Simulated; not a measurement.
## Relaxing chromium (dhcp)

Theory: DFT, LDA (PW92), plane waves (420 eV) with PAW, scalar-relativistic. The PAW files were generated under PBE, with cores re-solved for the functional.

k-point mesh 14×14×4, Fermi-Dirac smearing 0.05 eV, starting moments 1.50 ×2, -1.50 ×2 μB. Cell and atoms relax.

Starting structure:

```yaml
crystal:
  lattice:
    - [2.569259227, 0.0, 0.0]
    - [-1.2846296135, 2.2250437595, 0.0]
    - [0.0, 0.0, 8.3912006354]
  atoms:
    - { symbol: Cr, position: [0.0, 0.0, 0.0], spin: 1.5 }
    - { symbol: Cr, position: [0.0, 0.0, 0.5], spin: 1.5 }
    - { symbol: Cr, position: [0.3333333333, 0.6666666667, 0.25], spin: -1.5 }
    - { symbol: Cr, position: [0.6666666667, 0.3333333333, 0.75], spin: -1.5 }
hamiltonian:
  xc: lda
  pseudopotentials:
    kind: paw
    paw:
      Cr: "pseudopotentials/Cr.paw"
basis:
  ecutwfc: 420
  fft_grid_basis: typed
kpoints:
  mp_grid: { grid: [14, 14, 4], shift: [0, 0, 0] }
magnetization:
  spin_polarized: true
scf:
  occupations: { method: fermi_dirac, width: 0.05 }
relax:
  max_steps: 60
  f_tol: 0.01
  cell: {}
```

Problem. What cell does the relaxation end in?

Solution. P6_3/mmc with a = 2.444 Å, c = 8.614 Å (c/a = 3.524); 11.14 Å³ per atom against 11.99 at the start (-7.1 %).

Problem. How much energy does the relaxation gain?

Solution. 73.1 meV per atom.

Path of the relaxation (the plane waves are chosen anew near the end, which can shift the energy a little):

```tsv
step	E − E(final) (meV/atom)	V (Å³/atom)	P (GPa)	max force (eV/Å)
0	73.14	11.993	-17.79	0.000
1	16.76	11.204	-1.95	0.000
2	8.57	11.048	2.03	0.000
3	1.23	11.078	1.52	0.000
4	0.03	11.160	-0.25	0.000
5	-0.28	11.146	-0.01	0.000
6	0.00	11.146	-0.08	0.000
7	0.00	11.143	0.00	0.000
8	0.00	11.143	0.00	0.000
```

Problem. Which magnetic state does it end in?

Solution. non-magnetic.

Timing: the run behind this (4 atoms in its input) took 65 s of wall time on 2 threads (processor not recorded). The program was a development build.
